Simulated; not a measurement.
Level of theory: DFT PBE, scalar-relativistic, plane waves, PAW. Settings: cutoff 420 eV, Γ-centred meshes spaced at most about 0.3 Å⁻¹, and about 0.25 Å⁻¹ or finer for metals (2π included), Gaussian smearing. No spin polarisation.

Each guess is relaxed in cell and atoms at zero pressure, on a coarse mesh first where it starts far from rest and then on a converged one. The steps can't lower the symmetry of the start, but it can rise. Energies are static (0 K, no zero-point motion).

Two unrelaxed guesses for AlAs3:

A.

```
CELL_PARAMETERS angstrom
0.00000 3.28060 3.28060
3.28060 0.00000 3.28060
3.28060 3.28060 0.00000
ATOMIC_POSITIONS crystal
Al 0.00000 0.00000 0.00000
As 0.50000 0.50000 0.50000
As 0.75000 0.75000 0.75000
As 0.25000 0.25000 0.25000
```

B.

```
CELL_PARAMETERS angstrom
4.52587 0.00000 0.00000
0.00000 4.52587 0.00000
0.00000 0.00000 4.52587
ATOMIC_POSITIONS crystal
Al 0.50000 0.50000 0.50000
As 0.00000 0.50000 0.50000
As 0.50000 0.00000 0.50000
As 0.50000 0.50000 0.00000
```

Task: Which guess leads to the lower structure, and by how much?

Result: A ends lower, by 0.41 eV/atom. A: Fm-3m at 17.7 Å³/atom → Fm-3m (BiF3 (D0_3) type) at 18.6 Å³/atom; B: Pm-3m at 23.2 Å³/atom → Pm-3m (ReO3 type) at 29.1 Å³/atom. Counting As atoms around Al (those within 1.25 times the shortest such distance or 1.15 times the sum of covalent radii, 1.27 where that leaves under three; a plus sign parts nearer from farther groups; the shortest distance is added where it exceeds 1.18 times the sum of covalent radii), the end of A has Al 8+6 from 2.9 Å and the end of B has Al 6. End of A. Conventional cell: a = 6.671 Å. Al has 8 As at 2.89 Å and 6 As at 3.34 Å; As on a site of symmetry m-3m is surrounded by 8 As at 2.89 Å and 6 Al at 3.34 Å; around As on a site of symmetry -43m lie 4 Al at 2.89 Å, 4 As at 2.89 Å and 6 As at 3.34 Å. End of B. Conventional cell: a = 4.884 Å. Al is surrounded by 6 As at 2.44 Å; As has 2 Al at 2.44 Å.

Ends held by symmetry can be saddle points. Neither end is the lowest form computed: that has space group Aem2 (No. 39) and lies 0.39 eV/atom below the better end. Even the lowest of the cells shown lies +0.31 eV/atom against the elements. Some types were kept out of the candidates beforehand, so the set may lack a known form.
